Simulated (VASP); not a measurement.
# ZnGe2N2 (I4/mmm) in VASP: relaxation of cell and atoms with PBE

Aim: the relaxation of cell and atoms of ZnGe2N2 with PBE.

Program: VASP 6.6.1. These are calculated values, not measurements. Logs are shortened: lines on timing, memory, paths and dates and some standing lists are left out, and cuts for length are marked.

### Step 1. The structure

It takes space group I4/mmm (No. 139, tetragonal). Conventional cell: a = 3.940 Å, b = 3.940 Å, c = 9.331 Å, α = 90.00°, β = 90.00°, γ = 90.00°. Zn (site symmetry 4/mmm) has 8 N at 3.00 Å and 8 Ge at 3.05 Å as nearest neighbours. Ge (site symmetry -4m2) has 4 N at 2.31 Å as nearest neighbours. N (site symmetry 4mm) is surrounded by 1 N at 2.24 Å and 4 Ge at 2.31 Å.

The cell was built by a generator and needn't be a form met in nature.

### Step 2. Relaxation of cell and atoms, PBE

File INCAR:

```
ALGO     = Fast           # electronic algorithm
EDIFF    = 1E-4           # SCF threshold, eV
EDIFFG   = -0.08          # ionic threshold
ENCUT    = 520            # plane-wave cutoff, eV
GGA      = PE             # functional
IBRION   = 2              # ionic algorithm
ISIF     = 3              # what is computed and relaxed
ISMEAR   = 0              # smearing method
LASPH    = True           # aspherical terms in the spheres
LCHARG   = False          # write CHGCAR
LREAL    = False          # projectors in reciprocal space
LWAVE    = False          # write WAVECAR
NELM     = 60             # most SCF steps
NSW      = 24             # ionic steps
PREC     = Normal         # precision mode
SIGMA    = 0.15           # smearing width, eV
```

File KPOINTS:

```
k-points
0
Gamma
  5 5 5
```

File POSCAR:

```
ZnGe2N2
1.0
   -1.9700567100      1.9700567100      4.6657253300
    1.9700567100     -1.9700567100      4.6657253300
    1.9700567100      1.9700567100     -4.6657253300
Zn Ge N
1 2 2
Direct
    0.0000000000      0.0000000000      0.0000000000
    0.7500000000      0.2500000000      0.5000000000
    0.2500000000      0.7500000000      0.5000000000
    0.3800000000      0.3800000000      0.0000000000
    0.6200000000      0.6200000000      0.0000000000
```

Potentials or basis: VASP PAW PBE potentials, release 64 (Zn, Ge_d, N).

Started as:

```bash
$ cat potpaw_PBE.64/Zn/POTCAR potpaw_PBE.64/Ge_d/POTCAR potpaw_PBE.64/N/POTCAR > POTCAR
$ mpirun -np 1 vasp_std > vasp.out
```

OUTCAR:

```text
EDIFF = 1E-4
   EDIFFG = -0.08
   ENCUT = 520
   GGA = PE
   IBRION = 2
   ISIF = 3
   ISMEAR = 0
   LASPH = True
   LREAL = False
   NELM = 60
   NSW = 24
   PREC = Normal

 ion  position               nearest neighbor table
   1  0.000  0.000  0.000-
   2  0.750  0.250  0.500-   4 2.31   5 2.31   4 2.31   5 2.31   3 2.79   3 2.79   3 2.79   3 2.79

   3  0.250  0.750  0.500-   4 2.31   5 2.31   4 2.31   5 2.31   2 2.79   2 2.79   2 2.79   2 2.79

   4  0.380  0.380  0.000-   3 2.31   2 2.31   2 2.31   3 2.31
   5  0.620  0.620  0.000-   3 2.31   2 2.31   2 2.31   3 2.31

  LATTYP: Found a body centered tetragonal cell.
 ALAT       =     3.9401134200
 C/A-ratio  =     2.3683203160

  Lattice vectors:

 A1 = (  -1.9700567100,   1.9700567100,   4.6657253300)
 A2 = (   1.9700567100,  -1.9700567100,   4.6657253300)
 A3 = (   1.9700567100,   1.9700567100,  -4.6657253300)

Analysis of symmetry for initial positions (statically):
=====================================================================
 Subroutine PRICEL returns:
 Original cell was already a primitive cell.

 Routine SETGRP: Setting up the symmetry group for a
 body centered tetragonal supercell.

 Subroutine GETGRP returns: Found 16 space group operations
 (whereof 16 operations were pure point group operations)
 out of a pool of 16 trial point group operations.

The static configuration has the point symmetry D_4h.

Analysis of symmetry for dynamics (positions and initial velocities):
=====================================================================
 Subroutine PRICEL returns:
 Original cell was already a primitive cell.

 Routine SETGRP: Setting up the symmetry group for a
 body centered tetragonal supercell.

 Subroutine GETGRP returns: Found 16 space group operations
 (whereof 16 operations were pure point group operations)
 out of a pool of 16 trial point group operations.

The dynamic configuration has the point symmetry D_4h.

 Subroutine INISYM returns: Found 16 space group operations
 (whereof 16 operations are pure point group operations),
 and found     1 'primitive' translations

----------------------------------------------------------------------------------------

                                     Primitive cell

  volume of cell :      72.4330

  direct lattice vectors                    reciprocal lattice vectors
    -1.970056710  1.970056710  4.665725330     0.000000000  0.253799801  0.107164474
     1.970056710 -1.970056710  4.665725330     0.253799801  0.000000000  0.107164474
     1.970056710  1.970056710 -4.665725330     0.253799801  0.253799801  0.000000000

  length of vectors
     5.434265335  5.434265335  5.434265335     0.275496939  0.275496939  0.358927120

  position of ions in fractional coordinates (direct lattice)
     0.000000000  0.000000000  0.000000000
     0.750000000  0.250000000  0.500000000
     0.250000000  0.750000000  0.500000000
     0.380000000  0.380000000  0.000000000
     0.620000000  0.620000000  0.000000000

  ion indices of the primitive-cell ions
   primitive index   ion index
                 1           1
                 2           2
                 3           3
                 4           4
                 5           5

----------------------------------------------------------------------------------------

 KPOINTS: k-points

Automatic generation of k-mesh.
 Grid dimensions read from file:
 generate k-points for:    5    5    5

 Generating k-lattice:

  Cartesian coordinates                     Fractional coordinates (reciprocal lattice)
     0.000000000  0.050759960  0.021432895     0.200000000 -0.000000000  0.000000000
     0.050759960  0.000000000  0.021432895    -0.000000000  0.200000000  0.000000000
     0.050759960  0.050759960  0.000000000     0.000000000  0.000000000  0.200000000

  Length of vectors
     0.055099388  0.055099388  0.071785424

  Shift w.r.t. Gamma in fractional coordinates (k-lattice)
     0.000000000  0.000000000  0.000000000

 Subroutine IBZKPT returns following result:
 ===========================================

 Found     18 irreducible k-points:

 Following reciprocal coordinates:
            Coordinates               Weight
  0.000000  0.000000  0.000000      1.000000
  0.200000  0.000000 -0.000000      8.000000
  0.400000  0.000000 -0.000000      8.000000
  0.200000  0.200000 -0.000000      8.000000
  0.400000  0.200000 -0.000000     16.000000
 -0.400000  0.200000  0.000000     16.000000
[... 10 lines left out ...]
 -0.400000  0.400000  0.400000      4.000000
 -0.400000 -0.400000  0.400000      2.000000
   k-points           NKPTS =     18   k-points in BZ     NKDIM =     18   number of bands    NBANDS=     30
   number of dos      NEDOS =    301   number of ions     NIONS =      5
   total plane-waves  NPLWV =  27000
   dimension x,y,z NGX =    30 NGY =   30 NGZ =   30
   dimension x,y,z NGXF=    60 NGYF=   60 NGZF=   60
   ions per type =               1   2   2
   NGX,Y,Z   is equivalent  to a cutoff of   9.18,  9.18,  9.18 a.u.
   NGXF,Y,Z  is equivalent  to a cutoff of  18.36, 18.36, 18.36 a.u.
 SYSTEM =  unknown system
   PREC   = normal    normal or accurate (medium, high low for compatibility)
   ISTART =      0    job   : 0-new  1-cont  2-samecut
   ICHARG =      2    charge: 1-file 2-atom 10-const
   ISPIN  =      1    spin polarized calculation?
   LNONCOLLINEAR =      F non collinear calculations
   LSORBIT =      F    spin-orbit coupling
   LASPH  =      T    aspherical Exc in radial PAW
   ENCUT  =  520.0 eV  38.22 Ry    6.18 a.u.  10.10 10.10 10.10*2*pi/ulx,y,z
   NELM   =     60;   NELMIN=  2; NELMDL= -5     # of ELM steps
   EDIFF  = 0.1E-03   stopping-criterion for ELM
   LREAL  =      F    real-space projection
   EDIFFG = -.8E-01   stopping-criterion for IOM
   NSW    =     24    number of steps for IOM
   IBRION =      2    ionic relax: 0-MD 1-quasi-New 2-CG
   NFREE  =      1    steps in history (QN), initial steepest desc. (CG)
   ISIF   =      3    stress and relaxation
   ISYM   =      2    0-nonsym 1-usesym 2-fastsym
   POTIM  = 0.5000    time-step for ionic-motion
   TEBEG  =    0.0;   TEEND  =   0.0 temperature during run
   PSTRESS=    0.0 pullay stress
   NELECT =      50.0000    total number of electrons
   NUPDOWN=      -1.0000    fix difference up-down
   EMIN   =  10.00;   EMAX   =-10.00  energy-range for DOS
   EFERMI =   0.00;   METHOD = LEGACY
   ISMEAR =     0;   SIGMA  =   0.15  broadening in eV -4-tet -1-fermi 0-gaus
   EFERMI_NEDOS =   21; number of points for ismear=-14 and -15
   IALGO  =     68    algorithm
   IMIX   =      4    mixing-type and parameters
     AMIX     =   0.40;   BMIX     =  1.00
     AMIX_MAG =   1.60;   BMIX_MAG =  1.00
  volume/ion in A,a.u.               =      14.49        97.76
  Fermi-wavevector in a.u.,A,eV,Ry     =   1.446836  2.734124 28.481542  2.093334
  Thomas-Fermi vector in A             =   2.564859
   LORBIT       =      0    0 simple, 1 ext, 2 COOP (PROOUT), +10 PAW based schemes
   GGA     = PE    functional components
   LHFCALC =     F    Hartree Fock is set to
   AEXX    =    0.0000 exact exchange contribution
   IVDW    =     0    specifies the selected vdW correction
   LEPSILON=     F    determine dielectric tensor
   LRPA    =     F    only Hartree local field effects (RPA)
 conjugate gradient relaxation of ions
 non-spin polarized calculation
 RMM-DIIS sequential band-by-band and
 Gauss-broadening in eV      SIGMA  =   0.15
  energy-cutoff  :      520.00
  volume of cell :       72.43
 maximum number of plane-waves:      1985
   NGX = 21   NGY = 21   NGZ = 21

--------------------------------------- Ionic step        1  -------------------------------------------

 number of electron      49.9999993 magnetization

 Free energy of the ion-electron system (eV)
  ---------------------------------------------------
  ext. energy  EPLUGINS =         0.00000000
  ---------------------------------------------------
  free energy    TOTEN  =       -20.66083304 eV

  energy without entropy =      -20.64469508  energy(sigma->0) =      -20.65276406

------------------------ aborting loop because EDIFF is reached ----------------------------------------

  FORCE on cell =-STRESS in cart. coord.  units (eV):
  Direction    XX          YY          ZZ          XY          YZ          ZX
  --------------------------------------------------------------------------------------
  -------------------------------------------------------------------------------------
  Total        1.5997306      1.5997306     -2.7292747      0.0000000      0.0000000      0.0000000
  in kB       35.3851322     35.3851322    -60.3700058      0.0000000      0.0000000      0.0000000
  external PRESSURE =       3.4667529 kB  Pullay stress =       0.0000000 kB
[... 98 lines left out ...]
  FREE ENERGIE OF THE ION-ELECTRON SYSTEM (eV)
  ---------------------------------------------------
  free  energy   TOTEN  =       -21.4514008647 eV

  energy  without entropy=      -21.4227023419  energy(sigma->0) =      -21.43705160

 E-fermi :   4.9963     XC(G=0): -10.9246

 val. band max:        4.9930241943   @ k =   0.4000   0.4000  -0.0000
 cond. band min:       4.9970083939   @ k =  -0.2000   0.2000   0.2000
 fundamental gap:      0.0039841996
 Fermi energy:         4.9962685352

 k-point     1 :       0.0000    0.0000    0.0000
  band No.  band energies     occupation
      1     -20.6022      2.00000
      2     -20.5166      2.00000
      3     -20.5087      2.00000
      4     -20.4260      2.00000
      5     -20.4260      2.00000
      6     -20.3682      2.00000
[... 583 lines left out ...]
     29      10.6365      0.00000
     30      10.6391      0.00000

[... ionic steps 4 to 11 ...]

--------------------------------------- Ionic step       12  -------------------------------------------

 number of electron      49.9999986 magnetization

------------------------ aborting loop because EDIFF is reached ----------------------------------------
[... 34 lines left out ...]
--------------------------------------- Ionic step       13  -------------------------------------------

 number of electron      50.0000048 magnetization

 E-fermi :   3.7606     XC(G=0): -10.0215

 val. band max:        3.7546176645   @ k =  -0.2000   0.4000   0.2000
 cond. band min:       3.7710457421   @ k =   0.4000   0.2000  -0.0000
 fundamental gap:      0.0164280775
 Fermi energy:         3.7605691111

 k-point     1 :       0.0000    0.0000    0.0000
  band No.  band energies     occupation
      1     -21.8439      2.00000
      2     -21.7824      2.00000
      3     -21.7607      2.00000
      4     -21.6919      2.00000
      5     -21.6919      2.00000
      6     -21.6370      2.00000
[... 621 lines left out ...]
--------------------------------------- Ionic step       14  -------------------------------------------

 number of electron      50.0000003 magnetization

 Free energy of the ion-electron system (eV)
  ---------------------------------------------------
  ext. energy  EPLUGINS =         0.00000000
  ---------------------------------------------------
  free energy    TOTEN  =       -22.18358796 eV

  energy without entropy =      -22.15347451  energy(sigma->0) =      -22.16853124

 E-fermi :   3.4871     XC(G=0):  -9.9030

 val. band max:        3.4749679821   @ k =  -0.2000   0.4000   0.2000
 cond. band min:       3.5098458115   @ k =   0.4000   0.2000  -0.0000
 fundamental gap:      0.0348778295
 Fermi energy:         3.4871337481

 k-point     1 :       0.0000    0.0000    0.0000
  band No.  band energies     occupation
      1     -22.0149      2.00000
      2     -21.9725      2.00000
      3     -21.9449      2.00000
      4     -21.8899      2.00000
      5     -21.8899      2.00000
      6     -21.8417      2.00000
[... 615 lines left out ...]
  FREE ENERGIE OF THE ION-ELECTRON SYSTEM (eV)
  ---------------------------------------------------
  free  energy   TOTEN  =       -22.1835879598 eV

  energy  without entropy=      -22.1534745120  energy(sigma->0) =      -22.16853124

 reached required accuracy - stopping structural energy minimisation
```

Wall time 2.3 min (1 thread of Intel Xeon 6975P-C (Granite Rapids), shared host); peak memory 0.19 GiB.

Results:

```yaml
Free_energy: -22.1836 eV
Relaxed_volume: 17.22 Å³/atom
Relaxed_cell: a = 6.058 Å, b = 6.058 Å, c = 6.058 Å, α = 141.34°, β = 141.34°, γ = 55.83°
Space_group_after_relaxing_to_0.05_Å: I4/mmm (No. 139)
Energy_gained_by_relaxing: 304.6 meV/atom
Ionic_steps: 14
Pressure_after_relaxing: -0.5 GPa
Largest_force_after_relaxing: 0.076 eV/Å
Band_gap_on_the_k_mesh: none (metal or under the smearing width)
```

Forces in eV/Å, atoms in the order of the input:
```
Zn   0.000  0.000  0.000
Ge   0.000  0.000  0.000
Ge   0.000  0.000  0.000
N    0.000  0.000  0.076
N    0.000  0.000 -0.076
```

The path:
```tsv
step	energy change (eV)	largest force (eV/Å)	pressure (GPa)	volume (Å³)
1	0.0000	1.7648	0.35	72.43
2	-0.3720	1.5958	-1.09	72.72
3	-0.7906	0.8293	-4.13	73.05
4	-1.0043	0.3319	4.18	67.58
5	-1.0047	0.3490	3.98	67.65
6	-1.1987	0.0789	4.89	69.68
7	-1.2930	0.1910	6.00	71.89
8	-1.4091	0.0873	-2.08	81.64
9	-1.4209	0.1132	-0.62	79.50
10	-1.4801	0.0903	-0.84	82.57
11	-1.5111	0.0050	-1.26	89.17
12	-1.5171	0.0253	-1.25	87.21
13	-1.5052	0.1755	1.91	83.92
14	-1.5228	0.0763	-0.46	86.11
```

Final structure:
```yaml
crystal:
  lattice:
    - [-2.00544, 2.00544, 5.35294]
    - [2.00544, -2.00544, 5.35294]
    - [2.00544, 2.00544, -5.35294]
  atoms:
    - { symbol: Zn, position: [0.00000, 0.00000, 0.00000] }
    - { symbol: Ge, position: [0.75000, 0.25000, 0.50000] }
    - { symbol: Ge, position: [0.25000, 0.75000, 0.50000] }
    - { symbol: N, position: [0.30092, 0.30092, 0.00000] }
    - { symbol: N, position: [0.69908, 0.69908, 0.00000] }
```

Caveat: the k mesh is coarse (spacing up to 0.45 Å⁻¹), so the values aren't converged; the volume moved by over 15 % at a fixed basis, so the end points are rough; the relaxation stopped at a loose force limit of 0.08 eV/Å, so its end isn't a converged minimum.
